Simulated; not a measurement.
# How long does this run take?

```yaml
crystal:
  lattice:
    - [5.4458288587, 0.0, 0.0]
    - [0.0, 3.794967615, 0.0]
    - [-1.2416389136, 0.0, 9.4311991593]
  atoms:
    - { symbol: Zr, position: [0.7143340569, 0.25, 0.342283579] }
    - { symbol: Zr, position: [0.2856659431, 0.75, 0.657716421] }
    - { symbol: Se, position: [0.8894181336, 0.75, 0.1666044107] }
    - { symbol: Se, position: [0.1105818664, 0.25, 0.8333955893] }
    - { symbol: Se, position: [0.4514534058, 0.75, 0.1736689749] }
    - { symbol: Se, position: [0.5485465942, 0.25, 0.8263310251] }
    - { symbol: Se, position: [0.7630670742, 0.75, 0.5550514886] }
    - { symbol: Se, position: [0.2369329258, 0.25, 0.4449485114] }
kpoints:
  mp_grid: { grid: [8, 12, 5] }
scf:
  occupations: { method: fermi_dirac, width: 0.02 }
hamiltonian:
  xc: pbe
  pseudopotentials: { kind: paw }
output:
  forces: true
  stress: true
  populations: true
  efg: { quadrupole_moments_barn: { Zr: -0.176 }, contact_densities: true }
relax:
  f_tol: 0.02
  max_steps: 60
```

```sh
dft run input.yaml --threads 1 --pin off --max-ram 3072MiB --backend cpu --events-out ev --progress --plain --runs-dir out
```

It runs on 1 thread of Arm Neoverse V2 (aarch64; 8 cores open to the job, memory cap 3.0 GiB, no GPU), a shared host with a load of 0.9 a core.

(1) How much time and memory should be set aside?

## Answers

(1) About 6.4 min of wall time (6.4 min of CPU time) and 1.7 GiB. The run holds 120 valence electrons in 72 bands, about 3809 plane waves a k-point and 147 irreducible k-points, and took 26 SCF iterations, over 4 ionic steps. Times on a shared host vary by tens of per cent.
